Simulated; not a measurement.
## Structure relaxation of PtS₃

Theory: DFT PBE, scalar-relativistic, plane waves, PAW. Cutoff 420 eV, Γ-centred k mesh, Gaussian smearing, no spin polarisation in the final step.

A relaxed cell is given with its space group left out.

```xyz
4
Lattice="0.0000 3.1360 3.1360 3.1360 0.0000 3.1360 3.1360 3.1360 0.0000" Properties=species:S:1:pos:R:3 pbc="T T T"
Pt    0.0000    0.0000    0.0000
S     3.1360    3.1360    3.1360
S     1.5680    1.5680    1.5680
S     4.7040    4.7040    4.7040
```

The zero of energy is the elements' standard structures at the same level; no fitted shifts are applied.

Problem. What space group does it have?

Solution. Fm-3m (No. 225). Conventional cell: a = 6.272 Å. Around Pt lie 8 S at 2.72 Å and 6 S at 3.14 Å; S on Wyckoff site b (1 atom of the primitive cell) has 8 S at 2.72 Å and 6 Pt at 3.14 Å; S on Wyckoff site c (2 atoms of the primitive cell) is coordinated by 4 Pt at 2.72 Å, 4 S at 2.72 Å and 6 S at 3.14 Å.

Problem. What is its formation energy per atom?

Solution. 0.86 eV/atom.

Problem. Is it a metal?

Solution. Yes, bands cross the Fermi level on the 12×12×12 mesh.

The final run used a 12×12×12 mesh on its 4-atom cell and 0.10 eV smearing. The k mesh leaves about 4 meV/atom of noise in metals. Spin–orbit coupling is left out. The cell came from a trial start, so PtS₃ may not exist in this structure.

Cost: 4 runs of about 0.76 core-minutes in all, on Arm Neoverse V2 (shared hosts).